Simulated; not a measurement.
B₄SbAs₃ as one 8-atom ordering (I-42m) on the zincblende lattice, relaxed with r2SCAN. It is tetragonal, I-42m (No. 121); conventional cell a = 4.904 Å, c = 9.792 Å, 14.72 Å³ an atom. As is surrounded by 4 B at 2.10 Å; B is surrounded by 3 As at 2.07–2.10 Å and 1 Sb at 2.23 Å; As is surrounded by 4 B at 2.07 Å; Sb is surrounded by 4 B at 2.23 Å.

```
CELL_PARAMETERS angstrom
-2.45185 2.45185 4.89597
2.45185 -2.45185 4.89597
2.45185 2.45185 -4.89597
ATOMIC_POSITIONS crystal
As 0.25000 0.75000 0.50000
B 0.86547 0.39401 0.00000
As 0.50000 0.50000 0.00000
B 0.13453 0.13453 0.52854
As 0.75000 0.25000 0.50000
B 0.39401 0.86547 0.00000
Sb 0.00000 0.00000 0.00000
B 0.60599 0.60599 0.47146
```

4 runs of the program on this cell differ in the functional (and in the settings that go with it). Levels are in eV from each run's valence top; v1 is the last filled band, c1 the first empty one.

Run A, mean stress -1.4 GPa (compression positive):
```
point     v4     v3     v2     v1    c1    c2
    Γ  -4.36  -0.05   0.00   0.00  2.44  2.65
    X  -2.32  -1.89  -1.55  -1.47  3.49  4.10
    P  -2.47  -2.39  -1.61  -1.61  4.29  4.29
    N  -3.89  -3.45  -2.39  -1.90  4.34  4.60
```

Run B, mean stress -1.3 GPa (compression positive):
```
point     v4     v3     v2     v1    c1    c2
    Γ  -4.31  -0.04   0.00   0.00  1.77  1.99
    X  -2.28  -1.86  -1.52  -1.44  2.83  3.43
    P  -2.44  -2.35  -1.58  -1.58  3.62  3.62
    N  -3.82  -3.40  -2.35  -1.86  3.66  3.91
```

Run C, mean stress 0.0 GPa (compression positive):
```
point     v4     v3     v2     v1    c1    c2
    Γ  -4.16  -0.04   0.00   0.00  1.33  1.55
    X  -2.22  -1.82  -1.48  -1.41  2.27  2.88
    P  -2.38  -2.30  -1.54  -1.54  3.04  3.04
    N  -3.70  -3.29  -2.30  -1.83  3.16  3.36
```

Run D, mean stress +1.9 GPa (compression positive):
```
point     v4     v3     v2     v1    c1    c2
    Γ  -3.92  -0.04   0.00   0.00  1.18  1.33
    X  -2.08  -1.70  -1.38  -1.32  2.04  2.61
    P  -2.23  -2.15  -1.44  -1.44  2.78  2.78
    N  -3.50  -3.13  -2.16  -1.72  2.90  3.13
```

Task: Match the runs to PBE, r2SCAN, HSE06, PBE0.

Result: A is PBE0, B is HSE06, C is r2SCAN, D is PBE. In order of the gap: PBE 1.03, r2SCAN 1.19, HSE06 1.63, PBE0 2.29 eV. The stress vanishes for r2SCAN, which relaxed the cell.

No spin polarisation. The prototype was imposed, so other structures may be more stable.

No spin-orbit coupling is included; it can move band edges with weight on the heavy atoms by tenths of an eV.

The stress of a hybrid is loosely converged in these runs.

The meshes of the hybrids are coarse, so their gaps aren't converged to the digits shown.

Wall times with 8 atoms in the input: PBE band structure, 4.4 s; r2SCAN single point, 6.2 s; r2SCAN relaxation, 16 s; PBE relaxation, 24 s; HSE06 single point, 65 s; PBE0 single point, 66 s. They ran on 4 threads of AMD EPYC 9R45 (Zen 5). Launch command: `dft run input.yaml --threads 4 --pin off --max-ram 6451MiB --backend cpu --events-out ev --progress --plain --runs-dir out`. This isn't a like-for-like benchmark. The hosts were shared, so the times are rough. The program was a development build.
